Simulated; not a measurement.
CdO: the change of energy less free atoms and pressure with volume scale

Periodic Kohn-Sham DFT of a crystal at fixed atoms, scaled to volume_scale times the given cell; pressure positive in compression, energy less spherical unpolarised free atoms, largest_vzz the field gradient of largest size among the nuclei. The results are calculated, by an electronic-structure code.

The cell before it is scaled or strained (space group Pm-3m, No. 221):
```
CdO
1.0
      2.9325     0.0000     0.0000
      0.0000     2.9325     0.0000
      0.0000     0.0000     2.9325
Cd O
1 1
Direct
  0.00000 0.00000 0.00000
  0.50000 0.50000 0.50000
```

Settings of every row: method all-electron LAPW; functional PBE; relativity scalar; k mesh 13x13x13; filling fermi-dirac; smearing width 0.03 eV; basis error target 0.25 meV/atom; nucleus gaussian.

Atom start moment: 0 on all atoms.

Limits: the cell comes from a prototype or a list of computed structures and needn't be the stable phase.

```csv
row,volume scale,V (Å³/atom),energy less free atoms (eV/atom),pressure (GPa)
1,0.96,12.105,-3.4801,5.758
2,0.98,12.357,-3.4867,2.692
3,1,12.61,?,?
4,1.02,12.861,-3.4867,-2.46
5,1.04,13.113,-3.4811,-4.614
```

Question: what energy less free atoms and pressure should row 3 give?

Worked fit of energy less free atoms. Take u = (V_r/V)^(2/3) − 1 with V_r = 12.609 Å³ an atom, which is twice the finite (Eulerian) strain; such expansions in the strain, on which the Birch-Murnaghan equation of state is built, carry the rest volume and the bulk modulus. The shown rows have u = 0.02757, 0.01355, -0.01311, -0.02579. Least squares give energy less free atoms = −3.48873 − 0.0023 × u + 11.41 × u² eV/atom; a straight line predicts inner rows, each left out in turn, worse (root mean square 0.0047 against 9.2e-05 eV/atom). All shown rows lie on it to the printed digit. Its lowest point lies at u = 0.0001, or V = 12.61 Å³ an atom, and the curvature there gives the bulk modulus at fixed shape and fractions, B = (4/9)(1 + u)² E″(u)/V = 129 GPa. The withheld row has u = -5e-05, so the fit gives −3.48873 − 0.0023 × (-5e-05) + 11.41 × (-5e-05)² = -3.4887 eV/atom.

The calculation gave -3.4887 eV/atom. The fit meets it to the printed digit.

Worked fit of pressure. Take u = (V_r/V)^(2/3) − 1 with V_r = 12.609 Å³ an atom, which is twice the finite (Eulerian) strain; such expansions in the strain, on which the Birch-Murnaghan equation of state is built, carry the rest volume and the bulk modulus. The shown rows have u = 0.02757, 0.01355, -0.01311, -0.02579. Least squares give pressure = −0.0352 + 193.228 × u + 610.9 × u² GPa; a straight line predicts inner rows, each left out in turn, worse (root mean square 0.25 against 0.0083 GPa). The rows lie off it by 0.002, -0.003, 0.003, -0.002. The pressure vanishes at u = 0.0002, or V = 12.61 Å³ an atom, and there the bulk modulus at fixed shape and fractions is B = −V dP/dV = (2/3)(1 + u) dP/du = 129 GPa. The withheld row has u = -5e-05, so the fit gives −0.0352 + 193.228 × (-5e-05) + 610.9 × (-5e-05)² = -0.045 GPa.

The calculation gave -0.035 GPa. The fit lies 0.010 GPa (29 % of the value, 0.096 % of the column's range) below it; its largest miss of a shown row is 0.003 GPa.

Run times: 5 timed runs behind this (inputs of 2 atoms) needed 12 to 24 s of wall time each (median 14 s), on one thread of Arm Neoverse V2. Launch command: `dft run input.yaml --threads 1 --pin off --max-ram 2048MiB --backend cpu --events-out ev --progress --plain --runs-dir out`. The hosts were shared, and the program was a development build.
